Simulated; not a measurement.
# Co (P6_3/mmc): relaxation of cell and ions in Python

Wanted for Co (P6_3/mmc): a relaxation of cell and ions.

All numbers are computed with the Python package of the program. Level of theory: DFT PBE, plane waves, PAW.

## Step 1: The structure

Symmetry: P6_3/mmc, No. 194, hexagonal system. Conventional cell: a = 2.471 Å, b = 2.471 Å, c = 8.088 Å, α = 90.00°, β = 90.00°, γ = 120.00°. Around Co (site symmetry -3m) lie 12 Co at 2.47 Å. Around Co (site symmetry -6m2) lie 12 Co at 2.47 Å.

The script holds or builds the structure itself.

## Step 2: The code

Input file vcrelax.py:

```python
import dft as az
from ase import Atoms
from ase.data import atomic_numbers
from ase.io import write
import numpy as np
from pymatgen.core import Structure
from scipy.ndimage import map_coordinates
import spglib

config = {
    'functional': 'PBE',
    'k_density': 3.8,
    'occupations': 'fermi_dirac',
    'scf_tol': 1e-10,
    'force_tol': 0.03,
}

def edges_and_angles(cell):
    cell = np.asarray(cell)
    a, b, c = np.linalg.norm(cell, axis=1)
    cosines = cell[1] @ cell[2] / (b * c), cell[0] @ cell[2] / (a * c), cell[0] @ cell[1] / (a * b)
    return (a, b, c, *np.degrees(np.arccos(cosines)))


def main() -> None:
    cell = (
        az.Lattice.of([2.47056178, 0.0, 0.0], [-1.23528089, 2.13956926, 0.0], [0.0, 0.0, 8.0882338])
        .atom('Co', [0.0, 0.0, 0.0], moment=2.5)
        .atom('Co', [1 / 3, 2 / 3, 0.25], moment=-2.5)
        .atom('Co', [0.0, 0.0, 0.5], moment=2.5)
        .atom('Co', [2 / 3, 1 / 3, 0.75], moment=-2.5)
    )

    calculation = (
        cell.calculation()
        .functional(config['functional'])
        .basis(41 * az.Ry)
        .kpoints(density=config['k_density'])
        .occupations(config['occupations'], width=150 * az.meV)
        .spin(az.SpinTreatment.COLLINEAR)
        .scf(tolerance=config['scf_tol'])
        .relax(force_tolerance=config['force_tol'], cell=True)
        .density()
    )
    steps = []


    def collect(event):
        if event['event'] == 'relax_step':
            steps.append(event['data'])


    out = calculation.session().plan().execute(on_event=collect)
    data = out.report
    for s in steps:
        flag = '' if s['accepted'] else '  (rejected)'
        print('step %2d  E = %.5f eV  largest force component = %.4f eV/A%s' % (s['step'], s['lagrangian_ev'], s['allowed_force_max_ev_ang'], flag))

    first, last = steps[0], steps[-1]
    symbols = [site.symbol for site in out.lattice.sites]
    print(f'energy gained {first["lagrangian_ev"] - last["lagrangian_ev"]:.4f} eV in {len(steps) - 1} steps')
    for label, vectors in (('before', first['cell_ang']), ('after', out.lattice.cell_ang)):
        print(label, 'a b c (A) {:.4f} {:.4f} {:.4f}  angles {:.2f} {:.2f} {:.2f}'.format(*edges_and_angles(vectors)), f' V = {abs(np.linalg.det(vectors)):.3f} A^3')
    print('final stress xx yy zz (GPa, compression positive):', np.round(np.diag(data['stress_gpa']), 3) + 0.0)

    relaxed = Atoms(symbols, positions=[site.position_ang for site in out.lattice.sites], cell=out.lattice.cell_ang, pbc=True)
    write('relaxed.cif', relaxed, format='cif')

    print('relaxed fractional positions')
    for site in out.lattice.sites:
        print(f'  {site.symbol:2s}', ' '.join(f'{v % 1:8.5f}' for v in np.round(site.position_frac, 5)))

    print(f'free energy      {data["free_energy_ev"]:.5f} eV')
    print(f'per atom         {data["free_energy_ev"] / len(out.lattice.sites):.5f} eV')
    print(f'SCF iterations   {data["n_iterations"]}  (converged: {data["converged"]})')

    spg_cell = (out.lattice.cell_ang, [s.position_frac for s in out.lattice.sites], [atomic_numbers[s.symbol] for s in out.lattice.sites])
    for tolerance in (1e-5, 1e-3, 1e-1):
        print(f'symprec {tolerance:g} A: {spglib.get_spacegroup(spg_cell, symprec=tolerance)}')
    print('operations used by the run:', data['n_symmetry_ops'])

    final = Structure(out.lattice.cell_ang, [s.symbol for s in out.lattice.sites], [s.position_frac for s in out.lattice.sites])
    rho = out.density()
    total = sum(channel.density_e_per_ang3 for channel in rho.channels[:2])
    grid_cell = np.asarray(rho.fft_grid_basis) @ out.lattice.cell_ang
    partner = min(final.get_neighbors(final[0], 5.0), key=lambda n: n.nn_distance)
    line = np.linspace(final[0].coords, partner.coords, 9)
    points = (line @ np.linalg.inv(grid_cell)) * rho.dims
    values = map_coordinates(total, points.T, order=3, mode='grid-wrap')
    print(f'from {final[0].specie} to {partner.specie}, {partner.nn_distance:.3f} A')
    for t, value in zip(np.linspace(0, partner.nn_distance, 9), values):
        print(f'{t:7.3f} A  {value:9.4f} e/A^3')


if __name__ == '__main__':
    main()
```

## Step 3: Running it

Run with:

```bash
$ python vcrelax.py
```

Without the output at hand: what should come out? Wanted: free energy; moment, net / absolute; moves of the relaxation; energy gained; last largest force component; relaxed conventional cell; space group at the end.

As calculated:

```
                                         quantity                                                                       value
                                      free energy                                         -20504.7460 eV (-5126.1865 eV/atom)
                           moment, net / absolute                                                     6.56 / 7.16 μB per cell
                          moves of the relaxation                                                                           3
energy gained (ahead of the last change of basis)                                                                3.8 meV/atom
                     last largest force component                                                                 0.0000 eV/Å
                        relaxed conventional cell  a = 2.495 Å, b = 2.495 Å, c = 8.105 Å, α = 90.00°, β = 90.00°, γ = 120.00°
                           space group at the end                                                                    P6_3/mmc
```

**Reading.** Measured lattice constant a of Co: 2.5071 Å (293.15 K; a printed reference work, data compilation). This calculation gives 2.495 Å (-0.5 %). That is the cell relaxed with PBE, without thermal expansion or zero-point motion. Over 3 moves the cell grew by 2.2 % in volume, and the space group stayed P6_3/mmc. What to keep in mind:
- The SCF didn't keep the moments it started from (some shrank, vanished or turned); what is printed is the state reached.
- Forces vanish by symmetry, so the ions can't move, and the end may be a saddle.
- The mesh is modest for a metal, so energies can be off by several to tens of meV an atom and pressures by half a GPa or more; differences at equal mesh fare better.
- Energies along a relaxation are free energies. Rows at an unchanged volume are solved on a plane-wave basis chosen afresh for that cell, so the energy jumps there and such rows are no steps of the walk.
- A Fermi-Dirac width this large means warm electrons, whose thermal share enters the free energy.
- The fields are valence quantities on the plane-wave grid; their values near the nuclei depend on the potentials. The starting moments were not kept in at least one run, so it stands on a weaker or other magnetic state than the one typed.

**Sources of the measured values.**

From a printed reference work, data compilation, for a bulk crystal of Co at 293.15 K: lattice constant a 2.5071 Å.

Run times: 3 timed runs behind this (inputs of 4 atoms) took 77 to 80 s of wall time each, on one thread of Arm Neoverse V2. Launch command of the longest: `dft run input.yaml --threads 1 --pin off --max-ram 3072MiB --backend cpu --events-out ev --progress --plain --runs-dir out`. The hosts were shared, so the times are rough. The program was a development build.
